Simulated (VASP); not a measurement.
# Bi: electric field gradients, by spin-orbit coupling

Bi, R-3m (no. 166), 2 atoms in the cell.

| Spin-orbit coupling | Vzz of Bi (V/Å²) |
|---|---|
| no | -36.46 |
| yes | -39.02 |

Limits: row 1: spin-orbit coupling is left out, which can matter next to heavy atoms.

## Input of the first row

INCAR:
```
ALGO     = Normal         # electronic algorithm
EDIFF    = 1E-7           # SCF threshold, eV
ENCUT    = 400            # plane-wave cutoff, eV
GGA      = PE             # functional
ISMEAR   = 1              # smearing method
KPAR     = 2            
LASPH    = T              # aspherical terms in the spheres
LCHARG   = F              # write CHGCAR
LEFG     = T            
LREAL    = F              # projectors in reciprocal space
LWAVE    = F              # write WAVECAR
NELM     = 120            # most SCF steps
PREC     = Accurate       # precision mode
QUAD_EFG = -516         
SIGMA    = 0.1            # smearing width, eV
```

KPOINTS:
```
k-points
0
Gamma
  12 12 12
```

POSCAR:
```
Bi
1.0
    2.2675000000      1.3091417354      3.9380000000
   -2.2675000000      1.3091417354      3.9380000000
    0.0000000000     -2.6182834708      3.9380000000
Bi
2
Direct
    0.7660000000      0.7660000000      0.7660000000
    0.2340000000      0.2340000000      0.2340000000
```

Commands:
```
cat potpaw_PBE.64/Bi_d/POTCAR > POTCAR
mpirun -np 2 vasp_std > vasp.out
```

Changes of the last row against the first:
```
+ LSORBIT = True
+ MAGMOM = 6*0
+ GGA_COMPAT = False
- mpirun -np 2 vasp_std > vasp.out
+ mpirun -np 2 vasp_ncl > vasp.out
```

VASP 6.6.1 took 50 s on 2 cores (AMD EPYC 9R14 (Zen 4)), a shared host.
